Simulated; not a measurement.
Level of theory: DFT PBE, scalar-relativistic, plane waves, PAW. Several structures of SiCl₅ from a search were relaxed, and the powder pattern of one of them was computed from 10° to 70° in 2θ (λ = 1.5406 Å).

Cu Kα1 powder pattern (kinematic, no thermal factors).
```
2θ (°)  relative intensity
 12.05                 100
 12.28                  27
 14.07                  30
 16.89                   9
 17.24                   7
 18.57                  15
 20.39                   4
 20.80                   2
 23.75                   2
 24.25                   4
 24.70                   3
 26.10                  17
 27.26                   9
 27.57                   4
 28.14                  11
 28.36                   9
 28.76                   7
 28.84                  10
 29.69                   7
 30.80                   5
 30.92                   4
 31.29                   3
 31.88                   8
 33.12                   1
 33.18                   5
 34.88                   8
 35.36                   3
 36.34                   2
 36.72                   3
 37.42                   2
 37.49                   3
 37.96                   1
 38.86                   1
 39.46                   1
 39.51                   2
 39.52                   1
 39.58                   5
 41.46                   2
 41.46                   6
 42.33                   4
 42.36                   1
 42.89                   1
 43.12                   2
 44.76                   2
 44.94                   2
 45.09                   2
 45.61                   1
 45.81                   2
 48.66                   2
 49.03                   2
 49.60                   2
 49.67                   4
 49.71                   2
 49.87                   1
 50.08                   2
 50.27                   2
 51.02                   1
 51.61                   2
 51.89                   1
 52.27                   2
 52.27                   3
 53.85                   2
 53.87                   4
 56.30                   3
 56.92                   4
 56.96                   3
 57.89                   1
 58.17                   1
 58.19                   1
 58.41                   1
 60.55                   1
 61.36                   2
 63.34                   1
 63.39                   1
 63.60                   1
 64.18                   2
 65.27                   1
 66.86                   1
 69.65                   2
 69.71                   1
```

Question: Which structure gives it?
A.

Space group P3m1 (No. 156). a = 7.402 Å, b = 7.402 Å, c = 6.352 Å, α = 90.00°, β = 90.00°, γ = 120.00°
```json
{"atom": "Si", "site": "1a", "symmetry": "3m.", "x": "0.0000", "y": "0.0000", "z": "0.3449"}
{"atom": "Cl", "site": "1c", "symmetry": "3m.", "x": "0.6667", "y": "0.3333", "z": "0.0454"}
{"atom": "Cl", "site": "1a", "symmetry": "3m.", "x": "0.0000", "y": "0.0000", "z": "0.0257"}
{"atom": "Cl", "site": "3d", "symmetry": ".m.", "x": "0.8505", "y": "0.1495", "z": "0.4548"}
```

B.

Space group Pm (No. 6). a = 6.401 Å, b = 7.336 Å, c = 7.331 Å, α = 90.00°, β = 100.74°, γ = 90.00°
```
atom  site  symmetry       x       y       z
  Si    1a         m  0.4208  0.0000  0.3541
  Cl    1a         m  0.0995  0.0000  0.3159
  Cl    1a         m  0.1804  0.0000  0.8097
  Cl    2c         1  0.5477  0.2275  0.4875
  Cl    1a         m  0.5076  0.0000  0.0936
```

C.

Space group P-3m1 (No. 164). a = 7.572 Å, b = 7.572 Å, c = 10.510 Å, α = 90.00°, β = 90.00°, γ = 120.00°
```json
{"atom": "Si", "site": "2d", "symmetry": "3m.", "x": "0.6667", "y": "0.3333", "z": "0.2347"}
{"atom": "Cl", "site": "2c", "symmetry": "3m.", "x": "0.0000", "y": "0.0000", "z": "0.0953"}
{"atom": "Cl", "site": "6i", "symmetry": ".m.", "x": "0.5203", "y": "0.4797", "z": "0.3003"}
{"atom": "Cl", "site": "2d", "symmetry": "3m.", "x": "0.6667", "y": "0.3333", "z": "0.0413"}
```

Answer: B. Its strongest line, at 2θ = 12.05°, has d = λ/(2 sin θ) = 7.336 Å and is the (0 1 0) reflection of the conventional Pm cell with a = 6.401 Å, b = 7.336 Å, c = 7.331 Å, β = 100.7°. The others have their strongest lines at 13.8° (P3m1); 15.9° (P-3m1). In energy it lies 253 meV/atom above the lowest of those shown.

These are computed cells and needn't be stable.

Run times: 3 of the runs behind this (PBE cell relaxation; inputs of 6 to 12 atoms) took 69 s to 1.8 min of wall time each, on one thread of AMD EPYC (Zen 3). Launch command: `dft run input.yaml --threads 1 --pin off --max-ram 2560MiB --backend cpu --events-out ev --progress --plain --runs-dir out`. The hosts were shared, so the times are rough. The program was a development build.
